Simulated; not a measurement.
## Forms of MgCd3Te4: one energy to predict

Theory: DFT PBE, scalar-relativistic, plane waves, PAW. All cells share a 420 eV cutoff and Γ-centred k meshes spaced at most about 0.3 Å⁻¹ (about 0.25 or finer for metals, 2π included). No spin polarisation.

These are static total energies at zero pressure. Rows are sorted by volume; energies count from the lowest form computed. Coordination counts Te atoms around Cd and Mg (those within 1.25 times the shortest such distance or 1.15 times the sum of covalent radii, 1.27 where that leaves under three).

```
row   form    source  atoms  coordination  V (Å³/atom)  gap on mesh (eV)  ΔE (meV/atom)
  1  P-3m1  invented      8    Mg 6, Cd 6         28.5                 0              ?
  2  I-42m  invented      8    Mg 4, Cd 4         35.8              1.02              0
  3  P-43m  invented      8    Mg 4, Cd 4         35.8              1.00              0
  4  P-4m2  invented      8    Mg 4, Cd 4         35.8              0.96              0
  5   P3m1  invented      8    Mg 4, Cd 4         35.8              0.90              3
```

The cell of row 1:

```
Mg Cd Te
1.0
     4.32212    0.00000    0.00000
    -2.16106    3.74306    0.00000
     0.00000    0.00000   14.10961
Mg Cd Te
1 3 4
Direct
  0.00000 0.00000 0.50000
  0.00000 0.00000 0.25349
  0.00000 0.00000 0.74651
  0.00000 0.00000 0.00000
  0.33333 0.66667 0.12687
  0.33333 0.66667 0.61929
  0.66667 0.33333 0.38071
  0.66667 0.33333 0.87313
```

Problem. How far above the lowest form does the open row lie?

Solution. 169 meV/atom, which puts it above row 5, the highest in the table. Counting Te atoms around Cd and Mg, row 1 has Mg 6, Cd 6 and the lowest form (row 2) has Mg 4, Cd 4.

An observed structure of this formula, if there is one, may be missing.

Spin–orbit coupling, which can matter for Te, is left out. Kohn–Sham gaps at this level usually fall short of measured ones. The missing spin–orbit coupling can work the other way here. Cells relaxed within their symmetry can be saddle points. Some candidate types were left out of the draw beforehand, so a known form may be missing.

The large energy step is between coordination types, not between cation arrangements. The four tetrahedral forms lie within 3 meV/atom of each other, as expected when Mg and Cd are nearly the same size and both divalent, so mixing them strains the Te framework little. This suggests a weak ordering tendency that configurational entropy could readily overcome, in keeping with the known zinc-blende (Cd,Mg)Te alloys.

The P-3m1 cell is a cation-ordered NiAs-type structure. It gives up the directional sp³ bonding that favours fourfold coordination in CdTe, and its octahedra share faces along c, which brings the cations close together. Both probably contribute to the 169 meV/atom penalty. Its closed gap fits broader Te p and cation s bands that overlap in the denser packing.

The smaller volume means that compression would favour this form over the tetrahedral ones, but it need not be the first dense phase to appear: a rock-salt-type arrangement, the type CdTe itself adopts under pressure, is not among the rows.
